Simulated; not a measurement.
These are results of DFT PBE, scalar-relativistic, plane waves, PAW, not measurements. Settings: cutoff 420 eV, Γ-centred meshes spaced at most about 0.3 Å⁻¹, and about 0.25 Å⁻¹ or finer for metals (2π included), Gaussian smearing. Spin is collinear in cells that carry moments; the others ran without spin or lost their moments.

Each guess is relaxed in cell and atoms at zero pressure, on a coarse mesh first where it starts far from rest and then on a converged one. The steps can't lower the symmetry of the start, but it can rise. Energies are static (0 K, no zero-point motion).

Two unrelaxed guesses for CoGe4Ru3:

A. (collinear spin from parallel moments)

Space group R3:H (No. 146). a = 7.122 Å, b = 7.122 Å, c = 8.722 Å, α = 90.00°, β = 90.00°, γ = 120.00°
| atom | site | symmetry | x | y | z |
| --- | --- | --- | --- | --- | --- |
| Co | 3a | 3. | 0.0000 | 0.0000 | 0.6368 |
| Ge | 3a | 3. | 0.0000 | 0.0000 | 0.3398 |
| Ge | 9b | 1 | 0.6068 | 0.7136 | 0.5534 |
| Ru | 9b | 1 | 0.4088 | 0.3176 | 0.4544 |

B. (collinear spin from parallel moments)

Space group C2/m (No. 12). a = 12.464 Å, b = 3.978 Å, c = 5.223 Å, α = 90.00°, β = 99.50°, γ = 90.00°
| atom | site | symmetry | x | y | z |
| --- | --- | --- | --- | --- | --- |
| Co | 2c | 2/m | 0.0000 | 0.0000 | 0.5000 |
| Ge | 4i | m | 0.3163 | 0.5000 | 0.1817 |
| Ge | 4i | m | 0.0698 | 0.5000 | 0.2824 |
| Ru | 2a | 2/m | 0.0000 | 0.0000 | 0.0000 |
| Ru | 4i | m | 0.3044 | 0.5000 | 0.6746 |

Question: Do they relax into the same structure? If not, which is lower?

Answer: No. A ends lower, by 69 meV/atom. A: R3 at 16.0 Å³/atom → R3 at 14.2 Å³/atom; B: C2/m at 16.0 Å³/atom → C2/m at 15.5 Å³/atom. Counting Ge atoms around Co and Ru (those within 1.25 times the shortest such distance or 1.15 times the sum of covalent radii; a plus sign parts nearer from farther groups), the end of A has Co 4+3, Ru 7 and the end of B has Co 6, Ru 6. End of A. Conventional cell: a = 6.822 Å, c = 8.463 Å. Ge on a site of symmetry 3 is surrounded by 1 Co at 2.43 Å, 3 Ru at 2.53 Å, 3 Ru at 2.74 Å and 6 Ge at 2.99 Å; Co has 4 Ge at 2.43 Å, 3 Ge at 2.84 Å and 6 Ru at 2.94–2.95 Å; around Ru lie 4 Ge at 2.46–2.53 Å, 3 Ge at 2.74–2.79 Å, 2 Co at 2.94–2.95 Å and 4 Ru at 2.97–3.01 Å; 1 more site not described. End of B. Conventional cell: a = 12.758 Å, b = 3.767 Å, c = 5.150 Å, β = 90.9°. Around Co lie 6 Ge at 2.38–2.49 Å, 2 Ru at 2.57 Å and 2 Ru at 2.78 Å; around Ge on its first site lie 5 Ru at 2.48–2.67 Å and 1 Co at 2.49 Å; Ru on a site of symmetry 2/m has 6 Ge at 2.48–2.49 Å, 2 Co at 2.57 Å and 2 Ru at 2.84 Å; 2 more sites not described.

Ends held by symmetry can be saddle points. Another magnetic order may lie lower.
